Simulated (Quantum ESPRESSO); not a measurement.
Here is a Quantum ESPRESSO 7.5 calculation.

Contents of pw.in:

```
&CONTROL
  calculation = 'vc-relax'
  prefix = 'pwscf'
  outdir = './tmp'
  pseudo_dir = './pseudo'
  tprnfor = .true.
  tstress = .true.
  disk_io = 'low'
  nstep = 40
  forc_conv_thr = 0.0004
  etot_conv_thr = 1d-05
/
&SYSTEM
  ibrav = 0
  celldm(1) = 8
  nat = 4
  ntyp = 2
  ecutwfc = 56
  ecutrho = 448
  nbnd = 34
  occupations = 'smearing'
  smearing = 'fd'
  degauss = 0.00367493
/
&ELECTRONS
  conv_thr = 8d-10
  electron_maxstep = 120
  mixing_beta = 0.5
/
&IONS
  ion_dynamics = 'bfgs'
/
&CELL
  cell_dynamics = 'bfgs'
  press = 0
  press_conv_thr = 0.3
/
ATOMIC_SPECIES
Cu    63.5460 cu_pbesol_v1.2.uspp.F.UPF
O     15.9990 o_pbesol_v1.2.uspp.F.UPF
CELL_PARAMETERS alat
  0.7766832079723   0.0000000000000   0.0000000000000
 -0.3883416028051   0.6726273876999   0.0000000000000
  0.0000000000000   0.0000000000000   1.2720277699627
ATOMIC_POSITIONS crystal
Cu     0.6666666667    0.3333333333    0.0000000000
Cu     0.3333333333    0.6666666667    0.5000000000
O      0.6666666667    0.3333333333    0.6252000000
O      0.3333333333    0.6666666667    0.1252000000
K_POINTS automatic
9 9 5 0 0 0
```

Potentials or basis: GBRV 1.5 PBEsol.

The run is started by

```sh
$ OMP_NUM_THREADS=1 pw.x -in pw.in > pw.out
```

Estimate the space group after relaxing (to 0.05 Å).

P6_3mc (No. 186).

What does it give for the band gap on the k mesh?

None (metal or under the smearing width).

Final structure:
```
Cu O
1.0
     3.08342    0.00000    0.00000
    -1.54171    2.67032    0.00000
     0.00000    0.00000    5.35430
Cu O
2 2
Direct
  0.66667 0.33333 0.98974
  0.33333 0.66667 0.48974
  0.66667 0.33333 0.63546
  0.33333 0.66667 0.13546
```

Caveat: the run has no spin polarisation; semilocal functionals often make such compounds metallic where correlation or magnetic order opens a gap, which also shifts bond lengths. With open d or f shells a metallic result of PBEsol can be an artefact of self-interaction; +U or a hybrid may open a gap.

Time and hardware: the PBEsol cell relaxation behind this (4 atoms in its input) took 11 min of wall time on one thread of Arm Neoverse V1. The host was shared with other jobs.
